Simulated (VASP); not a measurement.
# BeTe (P1) in VASP: single point with r2SCAN

Aim: the single point of BeTe with r2SCAN.

Program: VASP 6.6.1. These are calculated values, not measurements. Logs are shortened: lines on timing, memory, paths and dates and some standing lists are left out, and cuts for length are marked.

## 1. The structure

The typed cell holds 2 atoms: a = 3.877 Å, b = 3.815 Å, c = 3.829 Å, α = 59.38°, β = 59.06°, γ = 60.67°.

The cell was built by a generator and needn't be a form met in nature.

## 2. Single point, r2SCAN

POSCAR

```
BeTe
1.0
   -0.0140186100      2.7770635300      2.7056605200
    2.7154892500      0.0126086500      2.6790322600
    2.6901649500      2.7251119800      0.0379329400
Be Te
1 1
Direct
    0.0041300000      0.0040900000      0.0156310000
    0.2458280000      0.2564110000      0.2505630000
```

INCAR.step1

```
SYSTEM = BeTe
  PREC = Accurate
  ENCUT = 520
  ISMEAR = -5
  SIGMA = 0.05
  LREAL = .FALSE.
  LASPH = .TRUE.
  NELM = 100
  NBANDS = 11
  GGA = PE
  ALGO = Normal
  EDIFF = 1E-4
  LWAVE = .TRUE.
  LCHARG = .FALSE.
```

INCAR.step2

```
SYSTEM = BeTe
  PREC = Accurate
  ENCUT = 520
  EDIFF = 1E-6
  ISMEAR = 0
  SIGMA = 0.05
  LREAL = .FALSE.
  LASPH = .TRUE.
  NELM = 100
  ALGO = Normal
  ISIF = 2
  LWAVE = .FALSE.
  LCHARG = .FALSE.
  METAGGA = R2SCAN
  LMIXTAU = .TRUE.
  LORBIT = 10
  NBANDS = 11
  ISTART = 1
```

KPOINTS

```
Automatic mesh
0
Gamma
  6 6 6
  0.5 0 0.5
```

Potentials or basis: VASP PAW PBE potentials, release 64 (Be, Te).

On the command line:

```console
> cat potpaw_PBE.64/Be/POTCAR potpaw_PBE.64/Te/POTCAR > POTCAR
> cp INCAR.step1 INCAR
> mpirun -np 1 vasp_std > vasp.out
> cp INCAR.step2 INCAR
> mpirun -np 1 vasp_std > vasp.out
```

OUTCAR:

```text
SYSTEM = BeTe
   PREC = Accurate
   ENCUT = 520
   EDIFF = 1E-6
   ISMEAR = 0
   LREAL = .FALSE.
   LASPH = .TRUE.
   NELM = 100
   ISIF = 2
   METAGGA = R2SCAN
   LORBIT = 10
   ISTART = 1

 ion  position               nearest neighbor table
   1  0.004  0.004  0.016-   2 2.29   2 2.34   2 2.36   2 2.40
   2  0.246  0.256  0.251-   1 2.29   1 2.34   1 2.36   1 2.40

  LATTYP: Found a triclinic cell.
 ALAT       =     3.8772254539
 B/A-ratio  =     1.4159835495
 C/A-ratio  =     0.9838506253
 COS(alpha) =     0.0064625530
 COS(beta)  =     0.4898882824
 COS(gamma) =     0.7244144443

  Lattice vectors:

 A1 = (   0.0140186100,  -2.7770635300,  -2.7056605200)
 A2 = (   0.0393429100,  -5.4895668600,  -0.0645612000)
 A3 = (  -2.7154892500,  -0.0126086500,  -2.6790322600)

Analysis of symmetry for initial positions (statically):
=====================================================================
 Subroutine PRICEL returns:
 Original cell was already a primitive cell.

 Routine SETGRP: Setting up the symmetry group for a
 triclinic supercell.

 Subroutine GETGRP returns: Found  1 space group operations
 (whereof  1 operations were pure point group operations)
 out of a pool of  2 trial point group operations.

The static configuration has the point symmetry C_1 .

Analysis of symmetry for dynamics (positions and initial velocities):
=====================================================================
 Subroutine PRICEL returns:
 Original cell was already a primitive cell.

 Routine SETGRP: Setting up the symmetry group for a
 triclinic supercell.

 Subroutine GETGRP returns: Found  1 space group operations
 (whereof  1 operations were pure point group operations)
 out of a pool of  2 trial point group operations.

The dynamic configuration has the point symmetry C_1 .

 Subroutine INISYM returns: Found  1 space group operations
 (whereof  1 operations are pure point group operations),
 and found     1 'primitive' translations

----------------------------------------------------------------------------------------

                                     Primitive cell

  volume of cell :      39.7608

  direct lattice vectors                    reciprocal lattice vectors
    -0.014018610  2.777063530  2.705660520    -0.183602402  0.178669094  0.185260021
     2.715489250  0.012608650  2.679032260     0.182790072 -0.183074753  0.188853213
     2.690164950  2.725111980  0.037932940     0.186256859  0.185729212 -0.189665612

[... 99 lines left out ...]
   EFERMI_NEDOS =   21; number of points for ismear=-14 and -15
   IALGO  =     38    algorithm
   IMIX   =      4    mixing-type and parameters
     AMIX     =   0.40;   BMIX     =  1.00
     AMIX_MAG =   1.60;   BMIX_MAG =  1.00
  volume/ion in A,a.u.               =      19.88       134.16
  Fermi-wavevector in a.u.,A,eV,Ry     =   0.959297  1.812808 12.520766  0.920250
  Thomas-Fermi vector in A             =   2.088480
   LORBIT       =     10    0 simple, 1 ext, 2 COOP (PROOUT), +10 PAW based schemes
   METAGGA = R2SCAN    functional components
   LHFCALC =     F    Hartree Fock is set to
   AEXX    =    0.0000 exact exchange contribution
   IVDW    =     0    specifies the selected vdW correction
   LEPSILON=     F    determine dielectric tensor
   LRPA    =     F    only Hartree local field effects (RPA)
 non-spin polarized calculation
 Gauss-broadening in eV      SIGMA  =   0.05
  energy-cutoff  :      520.00
  volume of cell :       39.76
 maximum number of plane-waves:      1083
 NGX is ok and might be reduce to    30
   NGX = 15   NGY = 15   NGZ = 15

 number of electron       8.0000000 magnetization

 Free energy of the ion-electron system (eV)
  ---------------------------------------------------
  ext. energy  EPLUGINS =         0.00000000
  ---------------------------------------------------
  free energy    TOTEN  =       -30.49475714 eV

  energy without entropy =      -30.49475714  energy(sigma->0) =      -30.49475714

 E-fermi :   6.7033     XC(G=0):  -9.9775

 val. band max:        6.4881151997   @ k =   0.0833   0.1667   0.0833
 cond. band min:       8.5446984718   @ k =   0.4167   0.0000   0.4167
 fundamental gap:      2.0565832722
 Fermi energy:         6.7032545307

 k-point     1 :       0.0833    0.0000    0.0833
  band No.  band energies     occupation
      1      -7.2162      2.00000
      2       5.5822      2.00000
      3       5.8447      2.00000
      4       6.1749      2.00000
      5      10.0220      0.00000
      6      10.6995      0.00000
      7      10.8886      0.00000
      8      12.3720      0.00000
      9      15.4374      0.00000
     10      16.1013      0.00000
     11      17.6310      0.00000
[... 309 lines left out ...]
 k-point    24 :      -0.0833    0.5000    0.0833
  band No.  band energies     occupation
      1      -5.3803      2.00000
      2      -0.0332      2.00000
      3       3.9754      2.00000
      4       4.2736      2.00000
      5      10.5949      0.00000
      6      10.9319      0.00000
      7      12.8452      0.00000
      8      15.3717      0.00000
      9      16.6432      0.00000
     10      18.4973      0.00000
     11      19.2323      0.00000

 [... further k-points ...]

------------------------ aborting loop because EDIFF is reached ----------------------------------------

  FORCE on cell =-STRESS in cart. coord.  units (eV):
  Direction    XX          YY          ZZ          XY          YZ          ZX
  --------------------------------------------------------------------------------------
  -------------------------------------------------------------------------------------
  Total        2.5963351      2.2849275      2.8245764      0.4516717     -0.2165744      0.4090945
  in kB      104.6202715     92.0719897    113.8173371     18.2002750     -8.7269450     16.4846112
  external PRESSURE =     103.5031994 kB  Pullay stress =       0.0000000 kB

 VOLUME and BASIS-vectors are now :
 -----------------------------------------------------------------------------
  energy-cutoff  :      520.00
  volume of cell :       39.76
      direct lattice vectors                 reciprocal lattice vectors
    -0.014018610  2.777063530  2.705660520    -0.183602402  0.178669094  0.185260021
     2.715489250  0.012608650  2.679032260     0.182790072 -0.183074753  0.188853213
     2.690164950  2.725111980  0.037932940     0.186256859  0.185729212 -0.189665612

 POSITION                                       TOTAL-FORCE (eV/Angst)
 -----------------------------------------------------------------------------------
      0.05310      0.05412      0.02272        -0.174214     -0.557802     -0.288921
      1.36689      1.36873      1.36157         0.174214      0.557802      0.288921
 -----------------------------------------------------------------------------------
    total drift:                                0.000012      0.000216      0.000034

  FREE ENERGIE OF THE ION-ELECTRON SYSTEM (eV)
  ---------------------------------------------------
  free  energy   TOTEN  =       -30.4947571439 eV

  energy  without entropy=      -30.4947571439  energy(sigma->0) =      -30.49475714

 total charge

# of ion       s       p       d       tot
------------------------------------------
    1        0.397   0.659   0.000   1.056
    2        1.338   2.264   0.045   3.647
--------------------------------------------------
tot          1.735   2.923   0.045   4.703
```

It took 83 s on 1 thread of AMD EPYC 9R45 (Zen 5), shared host; peak memory 0.17 GiB.

Results:

```yaml
Free_energy: -30.4948 eV
Pressure: 10.4 GPa
Largest_force: 0.652 eV/Å
Band_gap_on_the_k_mesh: 2.06 eV, indirect (least direct gap 3.74 eV)
Valence_electrons_inside_the_program's_atomic_spheres: Be 1.06; Te 3.65
```

Forces in eV/Å, atoms in the order of the input:
```
Be  -0.174 -0.558 -0.289
Te   0.174  0.558  0.289
```

Stress tensor (GPa, compression positive):
```
10.46  1.82  1.65
 1.82  9.21 -0.87
 1.65 -0.87 11.38
```

Caveat: the PAW data sets were made with another functional, which shifts forces and pressure a little; spin-orbit coupling is left out, which moves the levels of the heavy elements.
